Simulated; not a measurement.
Mixing Gd and La in the structure of GdMg3

Level of theory: PBE, collinear spin where a start has a moment, scalar-relativistic; plane waves to 420 eV (PAW set soft_2), k-mesh 4×4×4.

End member GdMg3, relaxed:

```xyz
16
Lattice="0.0000 0.0000 -7.3566 7.3566 0.0000 0.0000 0.0000 -7.3566 0.0000" Properties=species:S:1:pos:R:3 pbc="T T T"
Gd    0.0000    0.0000    0.0000
Gd    3.6783   -3.6783    0.0000
Gd    3.6783    0.0000   -3.6783
Gd    0.0000   -3.6783   -3.6783
Mg    3.6783    0.0000    0.0000
Mg    0.0000   -3.6783    0.0000
Mg    0.0000    0.0000   -3.6783
Mg    3.6783   -3.6783   -3.6783
Mg    1.8391   -1.8391   -1.8391
Mg    5.5174   -5.5174   -1.8391
Mg    5.5174   -1.8391   -5.5174
Mg    1.8391   -5.5174   -5.5174
Mg    5.5174   -5.5174   -5.5174
Mg    1.8391   -1.8391   -5.5174
Mg    1.8391   -5.5174   -1.8391
Mg    5.5174   -1.8391   -1.8391
```

The end members, relaxed in this structure: Gd: 24.88 Å³ an atom; La: 26.44 Å³ an atom. The 4 Gd sites of a small cell are then shared in one or more ways, and cell and atoms relax.

What does mixing cost, and does the volume follow the mean of the end members?



```csv
sites taken,mixing energy (meV a mixed site),volume (Å³ an atom),volume over the mean of the ends (%),moment (μB)
"3 Gd, 1 La",2.8,25.30,0.1,21.5
"1 Gd, 3 La",4.1,26.08,0.1,7.0
"2 Gd, 2 La",3.7,25.69,0.1,14.3
```

Mixing costs or gains less than 20 meV a site, which is within the noise of k mesh and relaxation, so the sign isn't settled. Ideal mixing entropy is worth up to 18 meV a site at 300 K and 60 meV at 1000 K, so the crystal should mix when hot.

One relaxed mixed cell (LaGdMg6):

```
mixed
1.0
    -0.0012   -0.0001   -7.4408
     7.4408   -0.0003    0.0012
     0.0003   -7.4249   -0.0001
Gd La Mg
2 2 12
Direct
  0.9993 0.0005 0.0008
  0.4997 0.5001 0.0003
  0.9995 0.5002 0.5006
  0.4992 0.9999 0.5004
  0.9992 0.4999 0.0005
  0.9996 0.0001 0.5003
  0.4996 0.0002 0.0005
  0.4993 0.5003 0.5007
  0.2497 0.2504 0.2437
  0.2492 0.7502 0.7578
  0.7494 0.7501 0.2438
  0.7494 0.2500 0.7570
  0.7497 0.7504 0.7573
  0.7492 0.2502 0.2441
  0.2495 0.2501 0.7573
  0.2494 0.7500 0.2431
```

Caveats: Gd without a U keeps its half-filled shell, but its 4f levels lie too near the Fermi level; open f or d shells may hold a state above the lowest; a small cell repeats its arrangement periodically, so this isn't a truly random crystal; the end members kept the symmetry of the structure while the mixed cells were free to distort, which can lower these; an end member made by putting another element on the site need not exist, and other phases weren't compared.

Wall times, where recorded: PBE single point (2 runs, 16 atoms), 3.7 to 18 s each; PBE cell relaxation (5 runs, 4 to 16 atoms), 2 s to 5.7 min each. They ran on 8 threads of AMD EPYC 7R43 (Zen 3). Launch command: `dft run input.yaml --threads 8 --pin off --max-ram 14336MiB --backend cpu --events-out ev --progress --plain --runs-dir out`. Each time covers all that its run computed. The hosts were shared, so the times are rough. The program was a development build.
